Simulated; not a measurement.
EuP, a known structure type with other elements, at an estimated volume

```xyz
2
Lattice="0.0000 2.8506 2.8506 2.8506 0.0000 2.8506 2.8506 2.8506 0.0000" Properties=species:S:1:pos:R:3 pbc="T T T"
Eu    0.0000    0.0000    0.0000
P     2.8506    2.8506    2.8506
```

Method: r2SCAN, collinear spin; PAW, plane waves to 500 eV, 7×7×7 Γ-centred mesh, fermi-dirac occupations (width 0.0651 eV), atoms fixed.

Magnetic state (reached from a saved solution, and it need not be the lowest): Eu1 up.

(1) Which element gives electrons and which takes them?

(2) How large are the moments?

(3) What is the formation energy?

(4) Is the cell too large or too small?

(5) Describe some of the short contacts.

(6) Is there a gap?

Origin: a known structure type with other elements, at an estimated volume, so it need not be a known compound. Caveats: f shells without a U or exact exchange are poorly placed.

## Answers

(1) Bader charges in e: Eu +1.51, P -1.51. In the mean Eu gives up most and P takes most.

(2) Eu1 +6.45 μB of spin moment in Bader basins; net size 6.23 μB a cell.

(3) -1.24 eV an atom against the elements' usual phases (free molecules for gases, crystals otherwise, with no correction for O₂ or N₂), so it is bound against them; other compounds may still compete. Relaxing would lower it.

(4) The pressure is 7.0 GPa (compression positive), so with the atoms held at these fractions the cell would first expand.

(5) Eu–P at 2.85 Å: least valence density 0.27 e/Å³ and ELF 0.25 there. Both are smooth PAW fields, read partly inside the augmentation spheres.

(6) It is a metal, with about 3.7 states/eV a cell as the mean within 0.25 eV of the Fermi level, mostly Eu f (72 %) and P p (17 %).

Run time: the run behind this (2 atoms in its input) took 2.9 min of wall time on one thread (processor not recorded). The program was a development build.
